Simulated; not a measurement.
# AuBr (element-swapped structure): how the settings move a single-point run

Aim: see which settings change the result for AuBr (element-swapped structure), by how much, and at what cost.

Computed with an electronic-structure code (reference: DFT r2SCAN, plane waves, PAW, scalar-relativistic, no spin polarisation, unless a step's input says otherwise).

## 1. Starting point

Symmetry: P4_2/ncm, No. 138, tetragonal system. The conventional cell has a = 4.113 Å, b = 4.113 Å, c = 12.983 Å, α = 90.00°, β = 90.00°, γ = 90.00°. Au (site symmetry 2/m) is surrounded by 2 Br at 2.46 Å. Br (site symmetry 2mm) is surrounded by 2 Au at 2.46 Å.

Structure file:

```xyz
8
Lattice="4.1132 0.0000 0.0000 0.0000 4.1132 0.0000 0.0000 0.0000 12.9826" Properties=species:S:1:pos:R:3 pbc="T T T"
Au    0.0000    0.0000    0.0000
Au    2.0566    0.0000    6.4913
Au    2.0566    2.0566    0.0000
Au    0.0000    2.0566    6.4913
Br    1.0283    1.0283    1.9863
Br    1.0283    1.0283    8.4777
Br    3.0849    3.0849    4.5050
Br    3.0849    3.0849   10.9963
```

## 2. Reference

Contents of input.yaml:

```yaml
crystal:
  lattice:
    - [4.113218, 0.0, 0.0]
    - [0.0, 4.113218, 0.0]
    - [0.0, 0.0, 12.982639]
  atoms:
    - { symbol: Au, position: [0.0, 0.0, 0.0] }
    - { symbol: Au, position: [0.5, 0.0, 0.5] }
    - { symbol: Au, position: [0.5, 0.5, 0.0] }
    - { symbol: Au, position: [0.0, 0.5, 0.5] }
    - { symbol: Br, position: [0.25, 0.25, 0.153] }
    - { symbol: Br, position: [0.25, 0.25, 0.653] }
    - { symbol: Br, position: [0.75, 0.75, 0.347] }
    - { symbol: Br, position: [0.75, 0.75, 0.847] }
  symmetry: { tolerance: 0.0003 }
kpoints:
  mp_grid: { grid: [5, 5, 2], shift: [0, 0, 0] }
magnetization:
  spin_polarized: false
scf:
  occupations: { method: gaussian, width: 0.0191 }
hamiltonian:
  pseudopotentials: { kind: paw }
  xc: r2scan
basis:
  ecutwfc: 500
output:
  forces: true
  stress: true
  eigenvalues: true
```

Started as:

```sh
> dft run input.yaml --threads 1 --pin off --max-ram 2560MiB --backend cpu --events-out ev --progress --plain --runs-dir out
```

Log, shortened:

```text
Warning: RAYON_NUM_THREADS=1 ignored (pool sized by the plan → 1); use --threads N
[...]
Pseudopotentials: kind: paw
Pseudopotential: Au, paw, valence charge 19, recommended cutoff 500 eV (meta_gga), Au.paw
Pseudopotential: Br, paw, valence charge 7, recommended cutoff 500 eV (meta_gga), Br.paw
Functional definition: r2SCAN
[...]
Crystal: 8 atoms, lattice volume = 219.648 Å³
Basis set: ecut = 500 eV, 5583 PW (Γ), exchange–correlation on 120×120×384 points (64 copies of the dense FFT grid, shifted against one another)
Bands: 63, of which v1, the nominal top of the filled ones, is band 52 counted from 1 (51 counted from 0)
Symmetry: 16 space group operations
Space group: P42/ncm (ITA 138), of the structure as read, at distance tolerance 1.8e-3 Å
k-points: 12 of 50
[...]
SCF iter   1: F=—  HF=-63826.736628 eV  |F-HF|=—  |Δ(HF+E_count)|=         —  Δρ=9.04e-3  dr2=1.77e-1  dr2_τ=7.29e-2  ethr=1.77e-3  ⟨swp⟩=7.7  Hψ=3266  notcnv=0
[...]
SCF iter   7: F=-63826.721558 eV  HF=-63826.721558 eV  |F-HF|=3.62e-9  |Δ(HF+E_count)|=   1.82e-7  Δρ=3.51e-6  dr2=4.49e-8  dr2_τ=2.45e-9  ethr=9.62e-11  ⟨swp⟩=10.0  Hψ=3306  notcnv=0
[...]
SCF converged after 7 iterations
Free energy (F): -63826.721558 eV
[...]
E sigma→0 (E₀):  -63826.721558 eV
Fermi energy:    8.205419 eV
[...]
--- Forces (eV/Å), atoms counted from 1 ---
  atom   1  Au     0.00000000    -0.00000000    -0.00000000
  atom   2  Au     0.00000000    -0.00000000     0.00000000
  atom   3  Au     0.00000000    -0.00000000     0.00000000
  atom   4  Au     0.00000000    -0.00000000    -0.00000000
  atom   5  Br    -0.00000000     0.00000000     0.37126110
  atom   6  Br     0.00000000     0.00000000     0.37126110
  atom   7  Br    -0.00000000     0.00000000    -0.37126110
  atom   8  Br     0.00000000     0.00000000    -0.37126110
[...]
--- Stress (GPa, compression-positive) ---
        2.271651       0.000000      -0.000000
        0.000000       2.271651       0.000000
       -0.000000      -0.000000       2.632515
  P = ⅓ Tr σ = 2.3919 GPa (23.919 kbar)
--- Band table (eV; the first three rows and the last of 12) ---
[...]
```

Wall time 12 s (1 thread of Intel Xeon Platinum 8488C (Sapphire Rapids), shared host); peak memory 0.89 GiB.

## 3. Changing settings: dr2_threshold 1.0e-05

input.yaml, as its differences from that of step 2:

```diff
@@ -21,2 +21,3 @@
   occupations: { method: gaussian, width: 0.0191 }
+  convergence: { dr2_threshold: 1.0e-05 }
 hamiltonian:
@@ -30 +31,5 @@
   eigenvalues: true
+  write_density: true
+  write_potential: true
+  elf: true
+  volumetric_format: npy
```

Started as:

```sh
> dft run input.yaml --threads 1 --pin off --max-ram 2560MiB --backend cpu --events-out ev --progress --plain --runs-dir out
```

Log, shortened:

```text
Warning: scf.convergence.dr2_threshold = 1e-5 eV is looser than this run's default, which is 1e-7 eV or tighter. The error in the forces grows as the threshold's square root, so leave the key out unless less accurate forces are enough
Warning: output.stress: scf.convergence.dr2_threshold = 1e-5 eV is looser than the 8e-10 eV advised for a printed stress (1e-10 eV for each atom of the cell: 8). What an SCF threshold leaves in a stress goes as its square root, and in the free energy as the threshold itself, and one [...]
Warning: RAYON_NUM_THREADS=1 ignored (pool sized by the plan → 1); use --threads N
[...]
[... 4 set-up lines as earlier in the session ...]
[...]
Crystal: 8 atoms, lattice volume = 219.648 Å³
Basis set: ecut = 500 eV, 5583 PW (Γ), exchange–correlation on 120×120×384 points (64 copies of the dense FFT grid, shifted against one another)
Bands: 63, of which v1, the nominal top of the filled ones, is band 52 counted from 1 (51 counted from 0)
[...]
k-points: 12 of 50
[...]
SCF iter   1: F=—  HF=-63826.736628 eV  |F-HF|=—  |Δ(HF+E_count)|=         —  Δρ=9.04e-3  dr2=1.77e-1  dr2_τ=7.29e-2  ethr=1.77e-3  ⟨swp⟩=7.7  Hψ=3266  notcnv=0
[...]
SCF iter   6: F=-63826.721558 eV  HF=-63826.721558 eV  |F-HF|=8.02e-9  |Δ(HF+E_count)|=   1.24e-6  Δρ=1.66e-5  dr2=6.88e-7  dr2_τ=4.79e-8  ethr=9.62e-9  ⟨swp⟩=17.3  Hψ=6825  notcnv=0
[...]
SCF converged after 6 iterations
Free energy (F): -63826.721558 eV
[...]
E sigma→0 (E₀):  -63826.721558 eV
Fermi energy:    8.205387 eV
[...]
--- Forces (eV/Å), atoms counted from 1 ---
  atom   1  Au     0.00000000    -0.00000000    -0.00000000
  atom   2  Au     0.00000000    -0.00000000     0.00000000
  atom   3  Au     0.00000000    -0.00000000     0.00000000
  atom   4  Au     0.00000000    -0.00000000    -0.00000000
  atom   5  Br     0.00000000     0.00000000     0.37144084
  atom   6  Br     0.00000000     0.00000000     0.37144084
  atom   7  Br    -0.00000000     0.00000000    -0.37144084
  atom   8  Br    -0.00000000     0.00000000    -0.37144084
[...]
--- Stress (GPa, compression-positive) ---
        2.272099       0.000000       0.000000
        0.000000       2.272099       0.000000
        0.000000       0.000000       2.632397
  P = ⅓ Tr σ = 2.3922 GPa (23.922 kbar)
--- Band table (eV; the first three rows and the last of 12) ---
[...]
```

It took 16 s on 1 thread of Intel Xeon Platinum 8488C (Sapphire Rapids), shared host; peak memory 0.89 GiB.

With the changed convergence setting the energy agrees within 0.5 meV/atom.

## 4. Changing settings: hubbard.sites [{species: Au, l: d, u_eff: 3.0}], hubbard.double_counting amf

input.yaml, as its differences from that of step 2:

```diff
@@ -24,2 +24,3 @@
   xc: r2scan
+  hubbard: { sites: [{ species: Au, l: d, u_eff: 3.0 }], double_counting: amf }
 basis:
```

Started as:

```sh
> dft run input.yaml --threads 1 --pin off --max-ram 2560MiB --backend cpu --events-out ev --progress --plain --runs-dir out
```

Log:

```text
Warning: RAYON_NUM_THREADS=1 ignored (pool sized by the plan → 1); use --threads N
Au: projections on atomic orbitals take those of the free atom [Kr 4d10 4f14] 5s2 5p6 5d10 6s1, of charge +0.00 (hamiltonian.pseudopotentials.projection_atoms); the dataset's partial waves leave at most 9.9e-5 of an orbital's norm unspanned inside its sphere
Br: projections on atomic orbitals take those of the free atom [Ar 3d10] 4s2 4p5, of charge +0.00 (hamiltonian.pseudopotentials.projection_atoms); the dataset's partial waves leave at most 2.8e-6 of an orbital's norm unspanned inside its sphere
Engine: dft, x86_64-unknown-linux-gnu
[... 4 set-up lines as earlier in the session ...]
  parameter k0 = 0.174
  parameter k1 = 0.065
  parameter a1 = 4.9479
  exchange = r2scan_x(k0 = k0, k1 = k1, a1 = a1)
  correlation = r2scan_c
Crystal: 8 atoms, lattice volume = 219.648 Å³
Basis set: ecut = 500 eV, 5583 PW (Γ), exchange–correlation on 120×120×384 points (64 copies of the dense FFT grid, shifted against one another)
Bands: 63, of which v1, the nominal top of the filled ones, is band 52 counted from 1 (51 counted from 0)
[... 2 set-up lines as earlier in the session ...]
k-points: 12 of 50
Non-local potential: Au, projectors of the file, l = 0: 3, l = 1: 2, l = 2: 2, l = 3: 1
Non-local potential: Br, projectors of the file, l = 0: 2, l = 1: 2, l = 2: 2
PAW form: soft (Blöchl's): semilocal exchange-correlation on the pseudo side does not see the compensation charge
PAW frozen core: Au, regenerated for the run's functional (the file was generated under x = pbe(κ = 0.804, μ = 0.2195149727645171), c = pbe(β = 0.06672455060314922))
PAW frozen core: Br, regenerated for the run's functional (the file was generated under x = pbe(κ = 0.804, μ = 0.2195149727645171), c = pbe(β = 0.06672455060314922))
PAW one-centre angular grid: Au, 590 points (default); XC on 160 Gauss nodes
PAW one-centre angular grid: Br, 302 points (default); XC on 160 Gauss nodes
Initial density: superposition of atomic densities (chi_scale 0.1, normalization cell, long waves of neutral atoms under a Hubbard term (reshape's long-wave potential 0.13 eV rms, cloud 2.56 Å wide))
Initial wavefunctions: pseudopotential atomic-orbital guess
Functional: x = r2scan, c = r2scan; τ floored in thin density (d = 2e-4 eV/Å³)
iter 1 solved again at ethr=1.06e-3 eV; its pass at ethr=3.10e-3 eV (dr2=1.10e0 eV) is discarded
SCF iter   1: F=—  HF=-63826.817429 eV  |F-HF|=—  |Δ(HF+E_count)|=         —  Δρ=2.51e-2  dr2=1.12e0  dr2_τ=7.20e-2  ethr=1.06e-3  ⟨swp⟩=1.6  Hψ=4089  notcnv=0
preconditioner: auto → Resta (q_TF=auto, 2.409 Å⁻¹)  ε∞=5.3  [insulator: Δε(μ)=1.861 eV  Ē_g=10.222 eV  σ=0.019 eV  W_gap=1.00  n_scr=56 (ndim 8)  ℏωp=21.3 eV  f_vac=0.109  D(μ)=0.00/eV (n_scr^D=0)  ε∞_Penn≈5.3]
SCF iter   2: F=—  HF=-63826.821429 eV  |F-HF|=—  |Δ(HF+E_count)|=   4.00e-3  Δρ=1.41e-2  dr2=3.58e-1  dr2_τ=1.21e-2  ethr=1.06e-3  ⟨swp⟩=2.2  Hψ=998  notcnv=0  defer=1
SCF iter   3: F=—  HF=-63826.807444 eV  |F-HF|=—  |Δ(HF+E_count)|=   1.40e-2  Δρ=1.56e-3  dr2=9.11e-3  dr2_τ=7.69e-4  ethr=3.44e-4  ⟨swp⟩=3.2  Hψ=1404  notcnv=0  defer=30
SCF iter   4: F=—  HF=-63826.809427 eV  |F-HF|=—  |Δ(HF+E_count)|=   1.98e-3  Δρ=6.98e-4  dr2=1.48e-3  dr2_τ=1.99e-4  ethr=8.76e-6  ⟨swp⟩=2.0  Hψ=1211  notcnv=0  defer=63
SCF iter   5: F=—  HF=-63826.809791 eV  |F-HF|=—  |Δ(HF+E_count)|=   3.64e-4  Δρ=2.63e-4  dr2=1.95e-4  dr2_τ=3.46e-5  ethr=1.43e-6  ⟨swp⟩=2.2  Hψ=1142  notcnv=0  defer=63
SCF iter   6: F=—  HF=-63826.809790 eV  |F-HF|=—  |Δ(HF+E_count)|=   8.81e-7  Δρ=6.93e-5  dr2=8.49e-6  dr2_τ=1.13e-6  ethr=1.88e-7  ⟨swp⟩=2.0  Hψ=1264  notcnv=0  defer=63
SCF iter   7: F=—  HF=-63826.809841 eV  |F-HF|=—  |Δ(HF+E_count)|=   5.14e-5  Δρ=1.09e-5  dr2=2.52e-7  dr2_τ=1.65e-8  ethr=8.16e-9  ⟨swp⟩=2.0  Hψ=1125  notcnv=0  defer=63
SCF iter   8: F=-63826.809842 eV  HF=-63826.809842 eV  |F-HF|=6.59e-9  |Δ(HF+E_count)|=   3.69e-7  Δρ=2.07e-6  dr2=8.11e-9  dr2_τ=8.74e-10  ethr=9.62e-11  ⟨swp⟩=12.0  Hψ=3712  notcnv=0
SCF 1 converged in 8 iterations: F = -63826.809842 eV  dr2 = 8.11e-9
SCF converged after 8 iterations
Free energy (F): -63826.809842 eV
Harris-Foulkes:  -63826.809842 eV  (|F-HF|=6.59e-9)
Internal energy: -63826.809842 eV  (E = F + TS)
E sigma→0 (E₀):  -63826.809842 eV
Fermi energy:    8.261549 eV
--- Per-component energies (eV) ---
  E_band       = -1840.193486
  E_kinetic    = 2958.565236
  E_local      = -16054.993192  (includes V_loc(G=0)·N_el)
  E_nonlocal   = 586.218642
  E_hartree    = 6895.680720
  E_xc         = -1870.225028
  E_vxc        = -1679.238643  (∫ρ·V_xc dr)
  E_hubbard    = -0.093100  (on-site DFT+U / exact-exchange correction)
  E_vhub       = -0.186199  (the Hubbard potential's part of the band-sum identity)
  E_paw        = -48009.448561  (= ΣΔE_a)
  E_vpaw       = -1549.240402  (= ΣTr[D̂ρ^β])
  E_aug_tail   = 0.002993  (compensation charges beyond the density's cutoff)
  E_vtau       = 107.324874  (kinetic-family band-sum trace: ∫τ·v_τ [+ j·A + Jᵃ·Aᵃ] dr)
  E_ewald      = -8331.179481
  E_core_change = -1.338070  (= ΣΔE_core)
  E_smearing   = -0.000000  (= −TS)
  E_closure    = 0.000000  (closes the sum)
  Σ components = -63826.809842   (vs F -63826.809842, Δ=0.00e0)
DFT+U double counting: amf (around mean field; hamiltonian.hubbard.double_counting)
--- Forces (eV/Å), atoms counted from 1 ---
  atom   1  Au     0.00000000    -0.00000000    -0.00000000
  atom   2  Au     0.00000000    -0.00000000     0.00000000
  atom   3  Au     0.00000000    -0.00000000     0.00000000
  atom   4  Au     0.00000000    -0.00000000    -0.00000000
  atom   5  Br    -0.00000000     0.00000000     0.34297444
  atom   6  Br    -0.00000000     0.00000000     0.34297444
  atom   7  Br     0.00000000     0.00000000    -0.34297444
  atom   8  Br     0.00000000     0.00000000    -0.34297444
  max |Σ_I F_I| component: 1.11e-16 eV/Å
--- Stress (GPa, compression-positive) ---
        2.265910       0.000000      -0.000000
        0.000000       2.265910       0.000000
       -0.000000       0.000000       2.468903
  P = ⅓ Tr σ = 2.3336 GPa (23.336 kbar)
--- Band table (eV; the first three rows and the last of 12) ---
  k-point 0: bands = ["-99.5583", "-99.5583", "-99.5506", "-99.5506", "-50.7330", "-50.7330", "-50.6728", "-50.6728", "-50.3727", "-50.3727", "-50.3558", "-50.3558", "-50.2899", "-50.2899", "-50.2713", "-50.2713", "-9.1434", "-8.9203", "-8.7417", "-8.4788", "0.0920", "0.4932", "1.6434", "1.6434", "1.7629", "1.7629", "1.9934", "2.0267", "2.4767", "2.6353", "2.9208", "3.2384", "3.2429", "3.7324", "3.8110", "3.8427", "4.1519", "4.1519", "4.2149", "4.2149", "4.4826", "4.4826", "4.9346", "4.9346", "5.1803", "5.1803", "5.9320", "5.9320", "6.1478", "6.1478", "7.3408", "7.3408", "9.1822", "10.3158", "10.5122", "10.5610", "11.7286", "11.9550", "13.9718", "13.9718", "14.5972", "14.8325", "15.3618"]
  k-point 1: bands = ["-99.5583", "-99.5583", "-99.5506", "-99.5506", "-50.7330", "-50.7330", "-50.6728", "-50.6728", "-50.3727", "-50.3727", "-50.3558", "-50.3558", "-50.2899", "-50.2899", "-50.2714", "-50.2714", "-9.0637", "-9.0637", "-8.5785", "-8.5785", "0.2775", "0.2775", "1.6542", "1.6542", "1.7500", "1.7500", "2.0044", "2.0044", "2.5090", "2.5090", "3.2406", "3.2406", "3.4400", "3.4400", "3.7708", "3.7708", "4.1307", "4.1307", "4.2886", "4.2886", "4.4801", "4.4801", "4.8446", "4.8446", "5.1803", "5.1803", "5.9931", "5.9931", "6.1465", "6.1465", "7.3223", "7.3223", "9.5978", "9.5978", "10.7146", "10.7146", "11.8348", "11.8348", "13.9629", "13.9629", "14.6175", "14.6175", "15.8878"]
  k-point 2: bands = ["-99.5576", "-99.5576", "-99.5513", "-99.5513", "-50.7270", "-50.7269", "-50.6782", "-50.6782", "-50.3632", "-50.3632", "-50.3500", "-50.3500", "-50.2967", "-50.2967", "-50.2812", "-50.2812", "-9.0536", "-8.8668", "-8.7218", "-8.5111", "0.3649", "0.6744", "1.4335", "1.6200", "1.9546", "1.9862", "2.2493", "2.2843", "2.5851", "2.6022", "2.9891", "3.0378", "3.0738", "3.1903", "3.5469", "3.5955", "4.0642", "4.1272", "4.3047", "4.5657", "4.5905", "4.7405", "4.8816", "4.8915", "5.1363", "5.2151", "5.5410", "5.5532", "5.7099", "5.8281", "6.6819", "6.8798", "9.5838", "10.2073", "10.5556", "10.7565", "11.5793", "11.7224", "14.3961", "14.6579", "15.1606", "15.4024", "15.7290"]
  k-point 11: bands = ["-99.5549", "-99.5548", "-99.5541", "-99.5541", "-50.7335", "-50.7272", "-50.6802", "-50.6750", "-50.3820", "-50.3723", "-50.3559", "-50.3503", "-50.2951", "-50.2882", "-50.2732", "-50.2634", "-8.8375", "-8.7899", "-8.5135", "-8.4633", "0.6569", "0.8307", "1.1568", "1.1850", "1.9509", "1.9753", "2.4821", "2.5491", "2.6775", "2.7995", "2.9373", "3.0341", "3.2273", "3.2397", "3.4909", "3.5006", "3.9566", "4.0206", "4.1206", "4.1835", "4.2263", "4.3706", "4.5173", "4.6490", "4.6612", "4.7087", "5.5244", "5.5333", "6.0695", "6.6095", "6.6718", "7.3335", "9.5185", "10.0027", "10.2084", "10.3845", "10.4972", "11.0972", "11.5627", "12.2246", "15.1574", "15.4147", "15.4270"]
Occupation matrices written to <dir>
```

Wall time 16 s (1 thread of Intel Xeon Platinum 8488C (Sapphire Rapids), shared host); peak memory 1 GiB.

Changing the Hubbard U moves the energy by -11.0 meV/atom, and the gap on the mesh goes from 1.86 to 1.84 eV and the largest force goes from 0.37 to 0.34 eV/Å. The U term adds an energy of its own, so the shift says nothing about which run is better. Cost: 8 SCF cycles against 7.

## 5. Changed: scf.algorithm direct_min

input.yaml, as its differences from that of step 2:

```diff
@@ -21,2 +21,3 @@
   occupations: { method: gaussian, width: 0.0191 }
+  algorithm: direct_min
 hamiltonian:
@@ -30 +31,5 @@
   eigenvalues: true
+  write_density: true
+  write_potential: true
+  elf: true
+  volumetric_format: npy
```

Started as:

```sh
> dft run input.yaml --threads 1 --pin off --max-ram 2560MiB --backend cpu --events-out ev --progress --plain --runs-dir out
```

Log, shortened:

```text
Warning: RAYON_NUM_THREADS=1 ignored (pool sized by the plan → 1); use --threads N
[...]
[... 4 set-up lines as earlier in the session ...]
[...]
Crystal: 8 atoms, lattice volume = 219.648 Å³
Basis set: ecut = 500 eV, 5583 PW (Γ), exchange–correlation on 120×120×384 points (64 copies of the dense FFT grid, shifted against one another)
Bands: 63, of which v1, the nominal top of the filled ones, is band 52 counted from 1 (51 counted from 0)
[... 2 set-up lines as earlier in the session ...]
k-points: 12 of 50
[...]
Stability not checked: this state was not tested for a lower state beside it, because a direct minimisation reached the state, and no test of it is asked (direct_minimisation; see scf.lower_state_search)
Free energy (F): -63826.721558 eV
[...]
E sigma→0 (E₀):  -63826.721558 eV
Fermi energy:    8.205381 eV
[...]
--- Forces (eV/Å), atoms counted from 1 ---
  atom   1  Au     0.00000000    -0.00000000     0.00000000
  atom   2  Au     0.00000000    -0.00000000     0.00000000
  atom   3  Au     0.00000000     0.00000000    -0.00000000
  atom   4  Au     0.00000000    -0.00000000     0.00000000
  atom   5  Br    -0.00000000     0.00000000     0.37125479
  atom   6  Br     0.00000000     0.00000000     0.37125479
  atom   7  Br    -0.00000000    -0.00000000    -0.37125479
  atom   8  Br     0.00000000     0.00000000    -0.37125479
[...]
--- Stress (GPa, compression-positive) ---
        2.271735       0.000000      -0.000000
        0.000000       2.271735      -0.000000
       -0.000000      -0.000000       2.632579
  P = ⅓ Tr σ = 2.3920 GPa (23.920 kbar)
--- Band table (eV; the first three rows and the last of 12) ---
[...]
```

Run time: 56 s. Hardware: 1 thread of Intel Xeon Platinum 8488C (Sapphire Rapids), shared host; peak memory 1.1 GiB.

With the changed solver the energy agrees within 0.5 meV/atom.

## 6. Changed: ecutrho_ratio 12

input.yaml, as its differences from that of step 2:

```diff
@@ -26,2 +26,3 @@
   ecutwfc: 500
+  ecutrho_ratio: 12
 output:
```

Started as:

```sh
> dft run input.yaml --threads 1 --pin off --max-ram 2560MiB --backend cpu --events-out ev --progress --plain --runs-dir out
```

Log, shortened:

```text
Warning: RAYON_NUM_THREADS=1 ignored (pool sized by the plan → 1); use --threads N
[...]
[... 4 set-up lines as earlier in the session ...]
[...]
Crystal: 8 atoms, lattice volume = 219.648 Å³
Basis set: ecut = 500 eV, 5583 PW (Γ), exchange–correlation on 216×216×720 points (64 copies of the dense FFT grid, shifted against one another)
Bands: 63, of which v1, the nominal top of the filled ones, is band 52 counted from 1 (51 counted from 0)
[... 2 set-up lines as earlier in the session ...]
k-points: 12 of 50
[...]
SCF converged after 7 iterations
Free energy (F): -63826.721351 eV
[...]
E sigma→0 (E₀):  -63826.721351 eV
Fermi energy:    8.205419 eV
[...]
--- Forces (eV/Å), atoms counted from 1 ---
  atom   1  Au     0.00000000    -0.00000000    -0.00000000
  atom   2  Au     0.00000000    -0.00000000     0.00000000
  atom   3  Au     0.00000000    -0.00000000     0.00000000
  atom   4  Au     0.00000000    -0.00000000    -0.00000000
  atom   5  Br     0.00000000    -0.00000000     0.37125979
  atom   6  Br     0.00000000     0.00000000     0.37125979
  atom   7  Br    -0.00000000     0.00000000    -0.37125979
  atom   8  Br     0.00000000    -0.00000000    -0.37125979
[...]
--- Stress (GPa, compression-positive) ---
        2.271648       0.000000       0.000000
        0.000000       2.271648       0.000000
        0.000000       0.000000       2.632480
  P = ⅓ Tr σ = 2.3919 GPa (23.919 kbar)
--- Band table (eV; the first three rows and the last of 12) ---
[...]
```

It took 33 s on 1 thread of Intel Xeon Platinum 8488C (Sapphire Rapids), shared host; peak memory 2.2 GiB.

Changing the numerical grids hardly moves the energy: 0.0 meV/atom. Cost: 33 s against 12 s.

## 7. Comparison

```tsv
run	ending	energy change	pressure (GPa)	gap (eV)	force (eV/Å)	cycles	time
reference	converged	0	2.4	1.86	0.37	7	12 s
1: dr2_threshold 1.0e-05	converged	0.0 meV/atom	2.4	1.86	0.37	6	16 s
2: hubbard.sites [{species: Au, l: d, u_eff: 3.0}], hubbard.double_counting amf	converged	-11.0 meV/atom (U changed: no physical gain or loss)	2.3	1.84	0.34	8	16 s
3: scf.algorithm direct_min	converged	0.0 meV/atom	2.4	1.86	0.37	8	56 s
4: ecutrho_ratio 12	converged	0.0 meV/atom	2.4	1.86	0.37	7	33 s
```

Times don't compare one to one where runs were asked for different outputs or read a saved state (see the inputs); cycles may leave out searches for a lower state.

Residual by cycle in the longest SCF loop of each run; runs are numbered as in the table. The quantity is the density residual dr2, in eV.

```tsv
cycle	reference	run 1	run 2	run 3	run 4
1	0.177	0.177	1.12	0.175	0.177
2	0.0139	0.0139	0.358	0.0863	0.0139
3	0.00384	0.00384	0.00911	0.00559	0.00384
4	8.9e-5	8.9e-5	0.00148	1.6e-4	8.9e-5
5	1.3e-5	1.3e-5	1.9e-4	1.2e-5	1.3e-5
6	6.9e-7	6.9e-7	8.5e-6	7.2e-7	6.9e-7
7	4.5e-8	-	2.5e-7	5.9e-8	4.5e-8
8	-	-	8.1e-9	6.1e-9	-
```

**Reading.** Of the converged runs whose energies compare with the reference's, none moves it noticeably. A changed U is a change of model: its shifts are not errors of convergence. The gap of the reference lacks spin-orbit coupling, though the cell holds Au.

Caveats on the reference run: spin-orbit coupling, which can shrink the gap with elements this heavy, is left out; the structure is made up and not relaxed.
